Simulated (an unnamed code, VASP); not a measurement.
# ZrC in two plane-wave programs

Wanted: the spread between two codes on one cell, functional and k mesh. The cell is generated by rule, not measured, and may not be a known phase. The cell is taken from a series of runs on this material, whose earlier steps may have relaxed, scaled, displaced or heated it; both programs get it as it stands.

Program: the unnamed code. Level of theory: plane waves, with VASP 6.6.1 beside it; PBE. Results are calculated unless marked as measured.

The structure was built from a prototype and need not be the compound's stable phase.

## 1. The structure

The structure is cubic, space group F-43m (No. 216). The conventional cell has a = 5.090 Å, b = 5.090 Å, c = 5.090 Å, α = 90.00°, β = 90.00°, γ = 90.00°. Zr has 4 C at 2.20 Å nearest. Nearest to C lie 4 Zr at 2.20 Å. Farther neighbours are not listed.

Coordinates:

```xyz
2
Lattice="0.0000 2.5452 2.5452 2.5452 0.0000 2.5452 2.5452 2.5452 0.0000" Properties=species:S:1:pos:R:3 pbc="T T T"
Zr    0.0000    0.0000    0.0000
C     1.2726    1.2726    1.2726
```

## 2. VASP: zone-centre phonons, PBE

Second derivatives magnify differences that forces hide, and they need a tight electronic threshold.

Lines of VASP's logs that name or quote its potential files are left out.

The input, INCAR:

```
SYSTEM = ZrC
PREC = Accurate
ENCUT = 600
EDIFF = 1E-08
NELM = 120
ISMEAR = 0
SIGMA = 0.01
LREAL = .FALSE.
ALGO = Normal
GGA = PE
NBANDS = 14
LASPH = .TRUE.
LORBIT = 11
LWAVE = .FALSE.
LCHARG = .FALSE.
ISIF = 2
IBRION = 8
LEPSILON = .TRUE.
GGA_COMPAT = .FALSE.
EFERMI = MIDGAP
KPAR = 2
```

The input, POSCAR:

```
ZrC
1.0
    0.0000000000      2.5452401236      2.5452401236
    2.5452401236      0.0000000000      2.5452401236
    2.5452401236      2.5452401236      0.0000000000
Zr C
1 1
Direct
    0.0000000000      0.0000000000      0.0000000000
    0.2500000000      0.2500000000      0.2500000000
```

The input, KPOINTS:

```
Automatic mesh
0
Gamma
12 12 12
0 0 0
```

Potentials, in the order of the species: Zr_sv and C (PBE family, release 64).

Command:

```bash
> mpirun -np 2 vasp_std
```

Numbers of over 12 decimals in the logs are rounded to 6 here.

The program printed:

```text
[banner, memory and clock lines left out]
running    2 mpi-ranks, on    1 nodes
 distrk:  each k-point on    1 cores,    2 groups
 distr:  one band on    1 cores,    1 groups

 POSCAR found type information on POSCAR ZrC
 POSCAR found :  2 types and       2 ions
 LDA part: xc-table for (Slater+PW92), standard interpolation
 POSCAR, INCAR and KPOINTS ok, starting setup
 FFT: planning ... GRIDC
 FFT: planning ... GRID_SOFT
 FFT: planning ... GRID
 WAVECAR not read
 entering main loop
       N       E                     dE             d eps       ncg     rms          rms(c)
DAV:   1     0.119199634930E+03    0.11920E+03   -0.92695E+03  2016   0.125E+03
DAV:   2    -0.163857950100E+02   -0.13559E+03   -0.12551E+03  2514   0.305E+02
DAV:   3    -0.226551058455E+02   -0.62693E+01   -0.62024E+01  3080   0.589E+01
DAV:   4    -0.228681112830E+02   -0.21301E+00   -0.21291E+00  2540   0.987E+00
DAV:   5    -0.228724621063E+02   -0.43508E-02   -0.43506E-02  2872   0.121E+00    0.206E+01
DAV:   6    -0.182807190881E+02    0.45917E+01   -0.14304E+01  2316   0.271E+01    0.584E+00
DAV:   7    -0.182305076362E+02    0.50211E-01   -0.86614E-01  2338   0.708E+00    0.504E+00
DAV:   8    -0.182381075208E+02   -0.75999E-02   -0.14214E-01  2604   0.336E+00    0.211E+00
DAV:   9    -0.182307494298E+02    0.73581E-02   -0.23381E-02  2348   0.116E+00    0.353E-01
DAV:  10    -0.182312568648E+02   -0.50743E-03   -0.15720E-03  2772   0.425E-01    0.233E-01
DAV:  11    -0.182312246189E+02    0.32246E-04   -0.23832E-04  2334   0.148E-01    0.344E-02
DAV:  12    -0.182312207718E+02    0.38471E-05   -0.59421E-06  2684   0.218E-02    0.349E-03
DAV:  13    -0.182312204239E+02    0.34789E-06   -0.42670E-07  2706   0.536E-03    0.181E-03
DAV:  14    -0.182312204765E+02   -0.52516E-07   -0.33185E-08  2304   0.184E-03    0.482E-04
DAV:  15    -0.182312204793E+02   -0.28651E-08   -0.25175E-09  1152   0.491E-04
   1 F= -.18231220E+02 E0= -.18231220E+02  d E =0.000000E+00
 Linear response reoptimize wavefunctions to high precision
DAV:   1    -0.182312204883E+02   -0.89287E-08   -0.38690E-10  1644   0.159E-04
DAV:   2    -0.182312204883E+02   -0.17280E-10   -0.56354E-11  1098   0.578E-05
 Linear response G [H, r] |phi>, progress :
  Direction:   1
       N       E                     dE             d eps       ncg     rms
RMM:   1    -0.546660715356E+02   -0.54666E+02    0.73763E+02  4086   0.171E+02
RMM:   2    -0.643751644707E+02   -0.97091E+01   -0.15491E+01  3835   0.260E+01
RMM:   3    -0.654720400249E+02   -0.10969E+01   -0.79369E+00  4945   0.946E+00
RMM:   4    -0.656377285553E+02   -0.16569E+00   -0.15433E+00  5185   0.418E+00
RMM:   5    -0.656616145892E+02   -0.23886E-01   -0.28996E-01  5155   0.160E+00
RMM:   6    -0.656655620130E+02   -0.39474E-02   -0.61991E-02  5213   0.684E-01
RMM:   7    -0.656660485445E+02   -0.48653E-03   -0.15837E-02  5193   0.299E-01
RMM:   8    -0.656660775504E+02   -0.29006E-04   -0.48738E-03  5263   0.136E-01
RMM:   9    -0.656658509643E+02    0.22659E-03   -0.44446E-03  5329   0.639E-02
RMM:  10    -0.656657789571E+02    0.72007E-04   -0.26064E-03  5403   0.310E-02
RMM:  11    -0.656657464852E+02    0.32472E-04   -0.17249E-03  5302   0.147E-02
RMM:  12    -0.656657257006E+02    0.20785E-04   -0.62221E-04  5243   0.744E-03
RMM:  13    -0.656657189249E+02    0.67756E-05   -0.40071E-04  5142   0.376E-03
RMM:  14    -0.656657142172E+02    0.47078E-05   -0.14558E-04  5005   0.202E-03
RMM:  15    -0.656657125344E+02    0.16827E-05   -0.10586E-04  4762   0.111E-03
RMM:  16    -0.656657121682E+02    0.36627E-06   -0.38649E-05  4537   0.679E-04
RMM:  17    -0.656657112227E+02    0.94543E-06   -0.20712E-05  4175   0.451E-04
RMM:  18    -0.656657109441E+02    0.27861E-06   -0.46958E-06  3820   0.343E-04
RMM:  19    -0.656657107795E+02    0.16459E-06   -0.22117E-06  3529   0.287E-04
RMM:  20    -0.656657108441E+02   -0.64582E-07    0.11832E-06  3259   0.262E-04
RMM:  21    -0.656657108342E+02    0.98885E-08    0.40422E-07  3029   0.251E-04
RMM:  22    -0.656657108777E+02   -0.43472E-07    0.25217E-06  2832   0.246E-04
RMM:  23    -0.656657108708E+02    0.68982E-08    0.16413E-06  2672   0.245E-04
 Linear response G [H, r] |phi>, progress :
  Direction:   2
       N       E                     dE             d eps       ncg     rms
RMM:   1    -0.564209451359E+02   -0.56421E+02    0.71141E+02  4080   0.169E+02
RMM:   2    -0.612444557318E+02   -0.48235E+01   -0.13658E+01  3809   0.257E+01
RMM:   3    -0.622089400723E+02   -0.96448E+00   -0.61517E+00  4955   0.900E+00
RMM:   4    -0.623640520455E+02   -0.15511E+00   -0.12562E+00  5184   0.393E+00
RMM:   5    -0.623829463696E+02   -0.18894E-01   -0.22794E-01  5158   0.147E+00
RMM:   6    -0.623858587099E+02   -0.29123E-02   -0.48499E-02  5216   0.625E-01
RMM:   7    -0.623861416030E+02   -0.28289E-03   -0.13002E-02  5190   0.271E-01
RMM:   8    -0.623860911010E+02    0.50502E-04   -0.50399E-03  5275   0.124E-01
[...]
dielectric tensor                  component  3 :     7.859     1.786    39.747
 Linear response to external field, progress :
  Direction:   1
       N       E                     dE             d eps       ncg     rms          rms(c)
RMM:   1    -0.173201039003E+01   -0.17320E+01   -0.12478E+01 18785   0.506E+00
RMM:   2    -0.259192046133E+01   -0.85991E+00   -0.51621E-02 15790   0.123E+00    0.159E+00
[...]
RMM:  12    -0.257936437281E+01    0.37195E-05   -0.45487E-06 20157   0.133E-03    0.119E-04
RMM:  13    -0.257936504115E+01   -0.66835E-06    0.23676E-06 19957   0.633E-04    0.302E-05
RMM:  14    -0.257936559205E+01   -0.55090E-06    0.58690E-07 19513   0.317E-04    0.375E-05
RMM:  15    -0.257936552378E+01    0.68271E-07   -0.44272E-07 16989   0.163E-04    0.411E-05
RMM:  16    -0.257936565930E+01   -0.13552E-06   -0.11070E-07 13746   0.898E-05    0.291E-05
RMM:  17    -0.257936564345E+01    0.15854E-07    0.18839E-07 11764   0.635E-05    0.270E-05
RMM:  18    -0.257936581646E+01   -0.17302E-06    0.42495E-07 12234   0.624E-05    0.763E-06
 change of polarisation eV/A/(eV/A) component  2 :    -0.082     4.995     0.587
 dielectric tensor                  component  2 :    -0.450    28.408     3.222
 Linear response to external field, progress :
  Direction:   3
       N       E                     dE             d eps       ncg     rms          rms(c)
RMM:   1    -0.173199469615E+01   -0.17320E+01   -0.12478E+01 18780   0.506E+00
RMM:   2    -0.259187551764E+01   -0.85988E+00   -0.51093E-02 15784   0.123E+00    0.159E+00
RMM:   3    -0.252672000756E+01    0.65156E-01   -0.78337E-02 15316   0.190E+00    0.794E-01
RMM:   4    -0.255384476672E+01   -0.27125E-01   -0.39162E-02 15232   0.157E+00    0.255E-01
RMM:   5    -0.257685147716E+01   -0.23007E-01   -0.21054E-03 16779   0.451E-01    0.281E-02
RMM:   6    -0.257839154307E+01   -0.15401E-02   -0.41582E-04 18765   0.138E-01    0.170E-02
RMM:   7    -0.257923204008E+01   -0.84050E-03    0.71528E-04 18383   0.545E-02    0.680E-03
RMM:   8    -0.257930500971E+01   -0.72970E-04    0.67421E-05 19372   0.231E-02    0.319E-03
RMM:   9    -0.257934909974E+01   -0.44090E-04   -0.20049E-05 19211   0.112E-02    0.813E-04
RMM:  10    -0.257935700754E+01   -0.79078E-05    0.35593E-05 20266   0.520E-03    0.854E-04
RMM:  11    -0.257936824363E+01   -0.11236E-04    0.19576E-06 19430   0.268E-03    0.219E-04
RMM:  12    -0.257936452972E+01    0.37139E-05   -0.62650E-06 20153   0.132E-03    0.981E-05
RMM:  13    -0.257936523867E+01   -0.70895E-06    0.49409E-07 19994   0.629E-04    0.218E-05
RMM:  14    -0.257936536302E+01   -0.12435E-06   -0.32677E-07 18627   0.302E-04    0.579E-06
 change of polarisation eV/A/(eV/A) component  3 :    -0.006     0.477     4.995
 dielectric tensor                  component  3 :    -0.034     2.619    28.408
 Linear response DOF=           2
 Linear response progress:
  Degree of freedom:   1/  2
       N       E                     dE             d eps       ncg     rms          rms(c)
RMM:   1    -0.715712862531E+00   -0.71571E+00    0.27488E+00  8527   0.150E+01
RMM:   2    -0.659442663835E+00    0.56270E-01   -0.20300E-01 12473   0.309E+00    0.290E-01
RMM:   3    -0.660583785451E+00   -0.11411E-02   -0.34034E-02 14956   0.972E-01    0.141E-01
RMM:   4    -0.662079515357E+00   -0.14957E-02   -0.57185E-03 18699   0.375E-01    0.575E-02
RMM:   5    -0.662649644706E+00   -0.57013E-03   -0.85047E-04 19151   0.138E-01    0.215E-02
RMM:   6    -0.662633215583E+00    0.16429E-04   -0.14275E-04 19452   0.589E-02    0.432E-03
RMM:   7    -0.662594865889E+00    0.38350E-04   -0.29271E-05 20116   0.260E-02    0.166E-03
RMM:   8    -0.662588952756E+00    0.59131E-05   -0.75695E-06 20233   0.118E-02    0.376E-04
RMM:   9    -0.662595532095E+00   -0.65793E-05   -0.91929E-07 20304   0.577E-03    0.368E-04
RMM:  10    -0.662595488974E+00    0.43121E-07   -0.73196E-07 20531   0.323E-03    0.147E-04
RMM:  11    -0.662595207975E+00    0.28100E-06    0.31552E-07 20617   0.202E-03    0.481E-05
RMM:  12    -0.662595076886E+00    0.13109E-06    0.13529E-07 20613   0.128E-03    0.126E-04
RMM:  13    -0.662594980769E+00    0.96117E-07    0.15365E-07 20599   0.850E-04    0.959E-05
RMM:  14    -0.662594728133E+00    0.25264E-06    0.11793E-07 20264   0.580E-04    0.137E-04
[...]
RMM:  19    -0.662595201961E+00    0.67798E-07   -0.71421E-09 19600   0.132E-04    0.517E-05
RMM:  20    -0.662595423104E+00   -0.22114E-06    0.10198E-08 17999   0.113E-04    0.338E-05
RMM:  21    -0.662595765720E+00   -0.34262E-06   -0.84030E-09 17319   0.993E-05    0.977E-06
RMM:  22    -0.662595907324E+00   -0.14160E-06   -0.16553E-09 18643   0.746E-05    0.287E-06
RMM:  23    -0.662595932184E+00   -0.24860E-07   -0.50076E-09 19068   0.568E-05    0.302E-06
RMM:  24    -0.662595952634E+00   -0.20451E-07   -0.72651E-09 18140   0.466E-05    0.327E-06
RMM:  25    -0.662595968336E+00   -0.15702E-07   -0.55916E-09 16338   0.393E-05    0.377E-06
RMM:  26    -0.662595974967E+00   -0.66312E-08   -0.54259E-09 14252   0.333E-05    0.445E-06
 first order change of Fermi-energy  -0.37171E+00
 force on displaced ion       1 direction 1 : -10.313  -0.000  -0.000
 Born effective charge ion    1 direction 1 :   4.458   0.000   0.000
 Linear response progress:
  Degree of freedom:   2/  2
       N       E                     dE             d eps       ncg     rms          rms(c)
RMM:   1    -0.126261104518E+00   -0.12626E+00   -0.43494E-03 18807   0.179E+00
RMM:   2    -0.122212176379E+00    0.40489E-02   -0.43341E-03 15229   0.364E-01    0.255E-01
RMM:   3    -0.122402558438E+00   -0.19038E-03   -0.17100E-03 15075   0.236E-01    0.122E-01
RMM:   4    -0.123393344049E+00   -0.99079E-03   -0.77017E-04 15225   0.164E-01    0.265E-02
RMM:   5    -0.123427156367E+00   -0.33812E-04   -0.17307E-04 17411   0.523E-02    0.609E-03
RMM:   6    -0.123455795906E+00   -0.28640E-04   -0.17900E-05 17899   0.167E-02    0.269E-03
RMM:   7    -0.123444225372E+00    0.11571E-04   -0.23334E-06 18867   0.594E-03    0.110E-03
RMM:   8    -0.123449255907E+00   -0.50305E-05   -0.47144E-07 19254   0.239E-03    0.362E-04
RMM:   9    -0.123450133595E+00   -0.87769E-06    0.14168E-06 20022   0.105E-03    0.740E-05
RMM:  10    -0.123449804360E+00    0.32923E-06   -0.16102E-06 19590   0.434E-04    0.314E-05
RMM:  11    -0.123449951216E+00   -0.14686E-06   -0.18170E-07 19791   0.191E-04    0.884E-06
RMM:  12    -0.123449897321E+00    0.53896E-07   -0.20091E-07 20033   0.881E-05    0.597E-06
RMM:  13    -0.123449923210E+00   -0.25889E-07   -0.53637E-08 19786   0.431E-05    0.123E-06
RMM:  14    -0.123449919577E+00    0.36331E-08   -0.18430E-08 19642   0.224E-05    0.723E-07
 first order change of Fermi-energy   0.37170E+00
 force on displaced ion       2 direction 1 : -10.318   0.000   0.000
 Born effective charge ion    2 direction 1 :  -4.462   0.000   0.000
 Born effective charges drift removed
 Linear response finished
```

Hardware: 2 MPI ranks of AMD EPYC 7R43 (Zen 3), shared host.

From OUTCAR (step 2):

```text
ion  position               nearest neighbor table
   1  0.000  0.000  0.000-   2 2.20   2 2.20   2 2.20   2 2.20
   2  0.250  0.250  0.250-   1 2.20   1 2.20   1 2.20   1 2.20

  LATTYP: Found a face centered cubic cell.
 ALAT       =     5.0904802472

 Subroutine GETGRP returns: Found 24 space group operations
 (whereof 24 operations were pure point group operations)

The static configuration has the point symmetry T_d .

 Found     72 irreducible k-points:

   k-points           NKPTS =     72   k-points in BZ     NKDIM =     72   number of bands    NBANDS=     14

   dimension x,y,z NGX =    30 NGY =   30 NGZ =   30
   dimension x,y,z NGXF=    60 NGYF=   60 NGZF=   60

   ENCUT  =  600.0 eV  44.10 Ry    6.64 a.u.   7.19  7.19  7.19*2*pi/ulx,y,z

   NELECT =      16.0000    total number of electrons

 k-points in reciprocal lattice and weights: Automatic mesh
   0.00000000  0.00000000  0.00000000       0.001
   0.08333333  0.00000000  0.00000000       0.005
   0.16666667  0.00000000  0.00000000       0.005
   0.25000000  0.00000000  0.00000000       0.005
   0.33333333  0.00000000  0.00000000       0.005
   0.41666667  0.00000000  0.00000000       0.005
   0.50000000  0.00000000  0.00000000       0.002
   0.08333333  0.08333333  0.00000000       0.003
   0.16666667  0.08333333  0.00000000       0.014
[...]
-0.33333333  0.50000000  0.16666667       0.007
  -0.25000000  0.50000000  0.25000000       0.003

 average (electrostatic) potential at core
       1 -76.2776       2 -46.2254

  Total        0.0158284      0.0158284      0.0158284      0.0000000      0.0000000     -0.0000000
  in kB        0.7690084      0.7690084      0.7690084      0.0000000      0.0000000     -0.0000000
  external PRESSURE =       0.7690084 kB  Pullay stress =       0.0000000 kB

  energy-cutoff  :      600.00
  volume of cell :       32.98
      direct lattice vectors                 reciprocal lattice vectors
     0.000000000  2.545240124  2.545240124    -0.196445119  0.196445119  0.196445119
     2.545240124  0.000000000  2.545240124     0.196445119 -0.196445119  0.196445119
     2.545240124  2.545240124  0.000000000     0.196445119  0.196445119 -0.196445119

 POSITION                                       TOTAL-FORCE (eV/Angst)
 -----------------------------------------------------------------------------------
      0.00000      0.00000      0.00000        -0.000000      0.000000     -0.000000
      1.27262      1.27262      1.27262         0.000000     -0.000000      0.000000
 -----------------------------------------------------------------------------------
    total drift:                                0.000000      0.000000      0.000000

 MACROSCOPIC STATIC DIELECTRIC TENSOR (including local field effects in DFT)
 ------------------------------------------------------
          28.408202     0.000000     0.000000
           0.000000    28.408202     0.000000
          -0.000000     0.000000    28.408202
 ------------------------------------------------------

 PIEZOELECTRIC TENSOR (including local field effects)  for field in x, y, z        (C/m^2)
          XX          YY          ZZ          XY          YZ          ZX
  --------------------------------------------------------------------------------
  x     0.00000    -0.00000     0.00000     0.00000    -2.00105     0.00000
  y    -0.00000     0.00000     0.00000     0.00000     0.00000    -2.00105
  z     0.00000     0.00000    -0.00000    -2.00105     0.00000     0.00000

 BORN EFFECTIVE CHARGES (including local field effects) (in |e|, cummulative output)
 ---------------------------------------------------------------------------------
 ion    1
    1     4.44995    -0.00000    -0.00000
    2    -0.00000     4.44995    -0.00000
    3    -0.00000    -0.00000     4.44995
 ion    2
    1    -4.44995     0.00000     0.00000
    2     0.00000    -4.44995     0.00000
    3     0.00000     0.00000    -4.44995

 Eigenvectors and eigenvalues of the dynamical matrix
 ----------------------------------------------------

   1 f  =   15.413726 THz    96.847294 2PiTHz  514.146543 cm-1    63.746018 meV
             X         Y         Z           dx          dy          dz
      0.000000  0.000000  0.000000     0.000000    0.341019    0.000000
      1.272620  1.272620  1.272620     0.000000   -0.940057    0.000000

   2 f  =   15.413726 THz    96.847294 2PiTHz  514.146543 cm-1    63.746018 meV
             X         Y         Z           dx          dy          dz
      0.000000  0.000000  0.000000    -0.341019    0.000000    0.000000
      1.272620  1.272620  1.272620     0.940057    0.000000    0.000000

   3 f  =   15.413726 THz    96.847294 2PiTHz  514.146543 cm-1    63.746018 meV
             X         Y         Z           dx          dy          dz
      0.000000  0.000000  0.000000     0.000000    0.000000   -0.341019
      1.272620  1.272620  1.272620     0.000000    0.000000    0.940057

   4 f/i=    0.001262 THz     0.007928 2PiTHz    0.042088 cm-1     0.005218 meV
             X         Y         Z           dx          dy          dz
      0.000000  0.000000  0.000000     0.940057    0.000000    0.000000
      1.272620  1.272620  1.272620     0.341019    0.000000    0.000000

   5 f/i=    0.001262 THz     0.007928 2PiTHz    0.042088 cm-1     0.005218 meV
             X         Y         Z           dx          dy          dz
      0.000000  0.000000  0.000000     0.000000   -0.940057    0.000000
      1.272620  1.272620  1.272620     0.000000   -0.341019    0.000000

   6 f/i=    0.001262 THz     0.007928 2PiTHz    0.042088 cm-1     0.005218 meV
             X         Y         Z           dx          dy          dz
      0.000000  0.000000  0.000000     0.000000    0.000000    0.940057
      1.272620  1.272620  1.272620     0.000000    0.000000    0.341019

 MACROSCOPIC STATIC DIELECTRIC TENSOR IONIC CONTRIBUTION
 ------------------------------------------------------
          10.533428    -0.000000    -0.000000
          -0.000000    10.533428    -0.000000
          -0.000000    -0.000000    10.533428
 ------------------------------------------------------

 ELASTIC MODULI CONTR FROM IONIC RELAXATION (kBar)
 Direction    XX          YY          ZZ          XY          YZ          ZX
 --------------------------------------------------------------------------------
 XX          -0.0000     -0.0000      0.0000      0.0000     -0.0000     -0.0000
 YY          -0.0000     -0.0000     -0.0000      0.0000      0.0000      0.0000
 ZZ           0.0000     -0.0000     -0.0000     -0.0000      0.0000     -0.0000
 XY           0.0000      0.0000     -0.0000   -382.4724      0.0000      0.0000
 YZ          -0.0000      0.0000      0.0000      0.0000   -382.4724      0.0000
 ZX          -0.0000      0.0000     -0.0000      0.0000      0.0000   -382.4724
 --------------------------------------------------------------------------------

 PIEZOELECTRIC TENSOR IONIC CONTR  for field in x, y, z        (C/m^2)
          XX          YY          ZZ          XY          YZ          ZX
  --------------------------------------------------------------------------------
  x     0.00000    -0.00000    -0.00000    -0.00000     1.88868    -0.00000
  y     0.00000    -0.00000     0.00000    -0.00000    -0.00000     1.88868
  z    -0.00000    -0.00000     0.00000     1.88868    -0.00000    -0.00000
```

With a direct gap this small, the dielectric response converges slowly with the mesh, so tensor and charges are uncertain; a mesh that holds the point of the least gap tends to give too large a tensor.

(Continued in part 2 of 2.)

[Lines on the potential files, build, host, timing and source positions are cut from VASP's logs without a mark.]

[Logs are printed without paths, hosts, clocks, repeated set-up lines and the standing remarks that a program may print on its own settings, such as how far it seeks lower states.]

[Hosts, paths, dates, database ids (printed as entryN), source tags and the programs' standing remarks are cut or masked in the printed files.]

[VASP runs that did not converge can be left out without a line of their own.]
